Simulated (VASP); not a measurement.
Runs of VASP 6.6.1 on Rh. The structure is cubic, space group Fd-3m (No. 227). Conventional cell: a = 5.013 Å, b = 5.013 Å, c = 5.013 Å, α = 90.00°, β = 90.00°, γ = 90.00°. Rh (site symmetry -43m) is surrounded by 4 Rh at 2.17 Å. The cell was built by a generator and needn't be a form met in nature.

```csv
task,cell,k mesh,cutoff (eV),mesh quality,gap on the mesh (eV),pressure (GPa)
single point,"Fd-3m, 15.75 Å³/atom",6 × 6 × 6,520,coarse,none,71.9
relaxation of cell and atoms,relaxed,6 × 6 × 6,600,coarse,none,0.2
single point,"Fd-3m, 20.28 Å³/atom",6 × 6 × 6,520,not flagged,none,(a)
single point,"Fd-3m, 20.34 Å³/atom",18 × 18 × 18,520,not flagged,none,0.6
```

Alike in all rows: level r2SCAN; potentials or basis VASP PAW PBE potentials, release 64 (Rh_pv); no spin polarisation; smearing gaussian 0.1 eV.

Problem. Fill in the values left out.

Solution. (a) 0.7.

Caveats: some runs use coarse meshes; the PAW data sets were made with another functional, which shifts forces and pressure a little; the pressure on the cell as given is tens of GPa (some runs); the volume moved by over 15 % at a fixed basis, so the end points are rough (some runs).

A k mesh can miss the band edges, and the runs leave out spin-orbit coupling on Rh.

A gap of «none» marks a metal or a gap under the smearing width.

Wall-clock times with 2 atoms in the input: r2SCAN single point (3 runs), 34 s to 7.6 min each; r2SCAN cell relaxation, 3.3 min. They ran on one MPI rank of Intel Xeon Platinum 8559C (Emerald Rapids). Launch command: `mpirun -np 1 vasp_std > vasp.out`. The times give a sense of scale, and aren't a controlled comparison. The hosts were shared with other jobs, which can slow a run.
